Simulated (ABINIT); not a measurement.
# CuO (P1) in ABINIT: convergence with nband

Aim: find how far nband must go before the results for CuO settle, at RPBE. This setting moves, with any that are tied to it; all else stays.

All numbers are computed with ABINIT 10.8.3 (patched build); they aren't measurements. Logs are shortened: lines on timing, memory, paths and dates and some standing lists are left out, and cuts for length are marked. The log counts tension as positive stress, the text compression.

## 1. The cell of the first run

The typed cell holds 2 atoms: a = 2.836 Å, b = 2.836 Å, c = 2.768 Å, α = 90.00°, β = 90.00°, γ = 120.00°.

The cell comes from a database or a generator and needn't be the stable form of this composition.

The cell isn't the ideal one: atoms moved at random, drawn with an rms of 0.05 Å.

## 2. With nband 14

Contents of run.abi:

```
# Pseudopotentials
pp_dirpath "./"
pseudos "29_Cu_19_1.7_1.9_pbe_n_v1.0.psp8, 08_O_6_1.2_1.4_pbe_n_v1.0.psp8"

# Structure
acell 3*1.0 Angstrom
rprim
     2.8363251100     0.0000000000     0.0000000000
    -1.4181625500     2.4563296000     0.0000000000
     0.0000000000     0.0000000000     2.7681127800
ntypat 2
znucl 29 8
natom 2
typat 1 2
xred
     0.0118650000     0.0046010000    -0.0191100000
     0.6452750000     0.3278360000     0.5076110000
chkprim 0
chksymtnons 0
tolsym 1.0e-6

# Plane-wave basis
ecut 40.0

# k points
kptopt 1
ngkpt 8 8 7
nshiftk 1
shiftk 0.0 0.0 0.0

# Exchange and correlation
ixc 15

# Bands and occupations
nband 14
occopt 3
tsmear 0.05 eV

# SCF cycle
nstep 100
tolvrs 1.0e-10

# Output
iomode 3
prtwf 0
prtden 0
prteig 0
prtebands 0
```

Potentials or basis: SPMS NC PBE v1.0.

Run with:

```sh
mpirun --bind-to none -np 4 abinit run.abi > log 2>&1
```

Wall time 38 s (4 MPI ranks of Arm Neoverse V2, shared host); peak memory 0.28 GiB.

It converged, with:

- Free energy: -5418.2501 eV
- Pressure: 6.5 GPa
- Largest force: 0.308 eV/Å
- Band gap on the k mesh: none (metal or under the smearing width)
- Valence electrons inside the program's atomic spheres: Cu 17.22; O 6.10

## 3. With nband 15

Changes to run.abi since step 2:

```diff
@@ -34,3 +34,3 @@
 # Bands and occupations
-nband 14
+nband 15
 occopt 3
```

Potentials or basis: SPMS NC PBE v1.0.

Run with:

```sh
mpirun --bind-to none -np 4 abinit run.abi > log 2>&1
```

It took 40 s on 4 MPI ranks of Arm Neoverse V2, shared host; peak memory 0.28 GiB.

Results (log left out):

- Free energy: -5418.2501 eV
- Pressure: 6.5 GPa
- Largest force: 0.308 eV/Å
- Band gap on the k mesh: none (metal or under the smearing width)
- Valence electrons inside the program's atomic spheres: Cu 17.22; O 6.10

## 4. With nband 16

Changes to run.abi since step 3:

```diff
@@ -34,3 +34,3 @@
 # Bands and occupations
-nband 15
+nband 16
 occopt 3
```

Run with:

```sh
mpirun --bind-to none -np 4 abinit run.abi > log 2>&1
```

Run time: 40 s. Hardware: 4 MPI ranks of Arm Neoverse V2, shared host; peak memory 0.32 GiB.

It converged, with:

```yaml
Free_energy: -5418.2501 eV
Pressure: 6.5 GPa
Largest_force: 0.308 eV/Å
Band_gap_on_the_k_mesh: none (metal or under the smearing width)
Valence_electrons_inside_the_program's_atomic_spheres: Cu 17.22; O 6.10
```

## 5. With nband 17

Changes to run.abi since step 4:

```diff
@@ -34,3 +34,3 @@
 # Bands and occupations
-nband 16
+nband 17
 occopt 3
```

Run with:

```sh
mpirun --bind-to none -np 4 abinit run.abi > log 2>&1
```

It took 43 s on 4 MPI ranks of Arm Neoverse V2, shared host; peak memory 0.32 GiB.

The run converged. Its results:

| Quantity | Value |
| --- | --- |
| Free energy | -5418.2501 eV |
| Pressure | 6.5 GPa |
| Largest force | 0.308 eV/Å |
| Band gap on the k mesh | none (metal or under the smearing width) |
| Valence electrons inside the program's atomic spheres | Cu 17.22; O 6.10 |

## 6. With nband 18

Changes to run.abi since step 5:

```diff
@@ -34,3 +34,3 @@
 # Bands and occupations
-nband 17
+nband 18
 occopt 3
```

Potentials or basis: SPMS NC PBE v1.0.

Run with:

```sh
mpirun --bind-to none -np 4 abinit run.abi > log 2>&1
```

Run time: 45 s. Hardware: 4 MPI ranks of Arm Neoverse V2, shared host; peak memory 0.32 GiB.

The run converged. Its results:

```
Free energy                                           : -5418.2501 eV
Pressure                                              : 6.5 GPa
Largest force                                         : 0.308 eV/Å
Band gap on the k mesh                                : none (metal or under the smearing width)
Valence electrons inside the program's atomic spheres : Cu 17.22; O 6.10
```

## 7. With nband 21

Changes to run.abi since step 6:

```diff
@@ -34,3 +34,3 @@
 # Bands and occupations
-nband 18
+nband 21
 occopt 3
```

Run with:

```sh
mpirun --bind-to none -np 4 abinit run.abi > log 2>&1
```

Run time: 51 s. Hardware: 4 MPI ranks of Arm Neoverse V2, shared host; peak memory 0.32 GiB.

Results (log left out):

| Item | Value |
| --- | --- |
| Free energy | -5418.2501 eV |
| Pressure | 6.5 GPa |
| Largest force | 0.308 eV/Å |
| Band gap on the k mesh | none (metal or under the smearing width) |
| Valence electrons inside the program's atomic spheres | Cu 17.22; O 6.10 |

## 8. With nband 27

Changes to run.abi since step 7:

```diff
@@ -34,3 +34,3 @@
 # Bands and occupations
-nband 21
+nband 27
 occopt 3
```

Potentials or basis: SPMS NC PBE v1.0.

Run with:

```sh
mpirun --bind-to none -np 4 abinit run.abi > log 2>&1
```

run.abo:

```text
.Version 10.8.3 of ABINIT
 Symmetries : space group P1 (#  1); Bravais aP (primitive triclinic)
================================================================================
 Values of the parameters that define the memory need of the present run
     intxc =       0    ionmov =       0      iscf =       7    lmnmax =       6
     lnmax =       6     mgfft =      32  mpssoang =       3    mqgrid =    3001
     natom =       2  nloc_mem =       1    nspden =       1   nspinor =       1
    nsppol =       1      nsym =       1    n1xccc =    2501    ntypat =       2
    occopt =       3   xclevel =       2
       mpw =        1593          nfft =       30720          nkpt =         226
================================================================================
================================================================================

--------------------------------------------------------------------------------
------------- Echo of variables that govern the present computation ------------
--------------------------------------------------------------------------------
 -outvars: echo values of preprocessed input variables --------
            acell      1.8897261259E+00  1.8897261259E+00  1.8897261259E+00 Bohr
              amu      6.35460000E+01  1.59994000E+01
          chkprim           0
      chksymtnons           0
             ecut      4.00000000E+01 Hartree
                       outvar_i_n : Printing only first  50 k-points.
              ixc          15
                       outvar_i_n : Printing only first  50 k-points.
         kptrlatt        8    0    0      0    8    0      0    0    7
          kptrlen      3.66168253E+01
            natom           2
            nband          27
            ngfft          32      32      30
             nkpt         226
            nstep         100
             nsym           1
           ntypat           2
                       prtocc : prtvol=0, do not print more k-points.
           occopt           3
           prtden           0
        prtebands           0
           prteig           0
            prtwf           0
            rprim      2.8363251100E+00  0.0000000000E+00  0.0000000000E+00
                      -1.4181625500E+00  2.4563296000E+00  0.0000000000E+00
                       0.0000000000E+00  0.0000000000E+00  2.7681127800E+00
          spgroup           1
           tolsym      1.00000000E-06
           tolvrs      1.00000000E-10
           tsmear      1.83746611E-03 Hartree
            typat      1  2
                       outvars : Printing only first  50 k-points.
           xangst      2.7128031538E-02  1.1301572490E-02 -5.2898635226E-02
                       1.3652849476E+00  8.0527327075E-01  1.4051244964E+00
            xcart      5.1264549941E-02  2.1356876797E-02 -9.9963933011E-02
[... 101 lines left out ...]
cartesian_forces: # hartree/bohr
- [  4.18343585E-04,  -7.09578674E-04,   5.93390725E-03, ]
- [ -4.18343585E-04,   7.09578674E-04,  -5.93390725E-03, ]
force_length_stats: {min:   5.99080700E-03, max:   5.99080700E-03, mean:   5.99080700E-03, }
...

 Integrated electronic density in atomic spheres:
 ------------------------------------------------
 Atom  Sphere_radius  Integrated_density
    1        2.00000         17.21977095
    2        2.00000          6.10059508
================================================================================

 ----iterations are completed or convergence reached----

 Mean square residual over all n,k,spin=   23.673E-08; max=  69.240E-05
 reduced coordinates (array xred) for    2 atoms
       0.011865000000      0.004601000000     -0.019110000000
       0.645275000000      0.327836000000      0.507611000000
 rms dE/dt=  1.8148E-02; max dE/dt=  3.1260E-02; dE/dt below (all hartree)
    1      -0.002269197713      0.004419519682     -0.030820292525
    2       0.002215343160     -0.004410181443      0.031259948885

 cartesian coordinates (angstrom) at end:
    1      0.02712803153760     0.01130157248960    -0.05289863522580
    2      1.36528494761345     0.80527327074560     1.40512449636858

 cartesian forces (hartree/bohr) at end:
    1      0.00041834358509    -0.00070957867399     0.00593390724842
    2     -0.00041834358509     0.00070957867399    -0.00593390724842
 frms,max,avg= 3.4587940E-03 5.9339072E-03   5.024E-06  1.895E-06 -4.202E-05 h/b

 cartesian forces (eV/Angstrom) at end:
    1      0.02151209207552    -0.03648800247818     0.30513377913321
    2     -0.02151209207552     0.03648800247818    -0.30513377913321
 frms,max,avg= 1.7785834E-01 3.0513378E-01   2.583E-04  9.743E-05 -2.161E-03 e/A
 length scales=  1.889726125908  1.889726125908  1.889726125908 bohr
              =  1.000000000000  1.000000000000  1.000000000000 angstroms
 Fermi (or HOMO) energy (hartree) =   0.19497   Average Vxc (hartree)=  -0.46268
 Eigenvalues (hartree) for nkpt= 226  k points:
 kpt#   1, nband= 27, wtk=  0.00223, kpt=  0.0000  0.0000  0.0000 (reduced coord)
  -3.92123   -2.36233   -2.35738   -2.35238   -0.51287    0.06235    0.06283    0.07335
   0.10209    0.13149    0.13524    0.18414    0.19504    0.23715    0.75027    0.80287
   0.82167    0.88718    0.97320    1.15874    1.16866    1.36008    1.36565    1.37058
   1.52043    1.52701    1.57782
      occupation numbers for kpt#   1
   2.00000    2.00000    2.00000    2.00000    2.00000    2.00000    2.00000    2.00000
   2.00000    2.00000    2.00000    1.99449    0.98128    0.00000    0.00000    0.00000
   0.00000    0.00000    0.00000    0.00000    0.00000    0.00000    0.00000    0.00000
   0.00000    0.00000    0.00000
 prteigrs : prtvol=0 or 1, do not print more k-points.

--- !EnergyTerms
iteration_state     : {dtset: 1, }
comment             : Components of total free energy in Hartree
kinetic             :  8.97673125488864E+01
hartree             :  5.92250425112526E+01
xc                  : -2.58908307023107E+01
Ewald energy        : -1.27864794729059E+02
psp_core            :  7.64063966427326E+00
local_psp           : -1.44226402066505E+02
non_local_psp       : -5.77670384120238E+01
internal            : -1.99116071185486E+02
'-kT*entropy'       : -9.47340187668602E-04
total_energy        : -1.99117018525674E+02
total_energy_eV     : -5.41825009925027E+03
band_energy         : -2.15261745566004E+01
...

 Cartesian components of stress tensor (hartree/bohr^3)
  sigma(1 1)= -3.32649678E-04  sigma(3 2)=  1.04366294E-05
  sigma(2 2)= -3.15057397E-04  sigma(3 1)=  2.78018929E-05
  sigma(3 3)= -1.61435016E-05  sigma(2 1)=  3.59211596E-06

-Cartesian components of stress tensor (GPa)         [Pressure=  6.5104E+00 GPa]
- sigma(1 1)= -9.78689143E+00  sigma(3 2)=  3.07056239E-01
- sigma(2 2)= -9.26930865E+00  sigma(3 1)=  8.17959930E-01
- sigma(3 3)= -4.74958215E-01  sigma(2 1)=  1.05683700E-01

== END DATASET(S) ==============================================================
================================================================================

 -outvars: echo values of variables after computation  --------
            acell      1.8897261259E+00  1.8897261259E+00  1.8897261259E+00 Bohr
           etotal     -1.9911701853E+02
            fcart      4.1834358509E-04 -7.0957867399E-04  5.9339072484E-03
                      -4.1834358509E-04  7.0957867399E-04 -5.9339072484E-03
            rprim      2.8363251100E+00  0.0000000000E+00  0.0000000000E+00
                      -1.4181625500E+00  2.4563296000E+00  0.0000000000E+00
                       0.0000000000E+00  0.0000000000E+00  2.7681127800E+00
           strten     -3.3264967846E-04 -3.1505739743E-04 -1.6143501618E-05
                       1.0436629426E-05  2.7801892935E-05  3.5921159559E-06
           xangst      2.7128031538E-02  1.1301572490E-02 -5.2898635226E-02
                       1.3652849476E+00  8.0527327075E-01  1.4051244964E+00
             xred      1.1865000000E-02  4.6010000000E-03 -1.9110000000E-02
                       6.4527500000E-01  3.2783600000E-01  5.0761100000E-01
 Calculation completed.
```

Wall time 67 s (4 MPI ranks of Arm Neoverse V2, shared host); peak memory 0.36 GiB.

What came out:

```yaml
Free_energy: -5418.2501 eV
Pressure: 6.5 GPa
Largest_force: 0.308 eV/Å
Band_gap_on_the_k_mesh: none (metal or under the smearing width)
Valence_electrons_inside_the_program's_atomic_spheres: Cu 17.22; O 6.10
```

## 9. Result

| nband | energy less the tightest run, at zero smearing (meV/atom) | SCF cycles | CPU time (s) |
| --- | --- | --- | --- |
| 14 | 0.00 | 14 | 150 |
| 15 | 0.00 | 14 | 160 |
| 16 | 0.00 | 13 | 160 |
| 17 | 0.00 | 13 | 170 |
| 18 | 0.00 | 13 | 180 |
| 21 | 0.00 | 12 | 200 |
| 27 | 0.00 | 12 | 270 |

Against the tightest run, the energy stays within 1 meV/atom from 14 on. The tightest run that finished is the yardstick and may itself not be fully converged.

Caveats: the potentials were made for another functional, which shifts forces and pressure; an odd number of electrons without spin polarisation forces a metal; a magnetic or distorted state may lie lower; the run has no spin polarisation; semilocal functionals often make such compounds metallic where correlation or magnetic order opens a gap, which also shifts bond lengths.
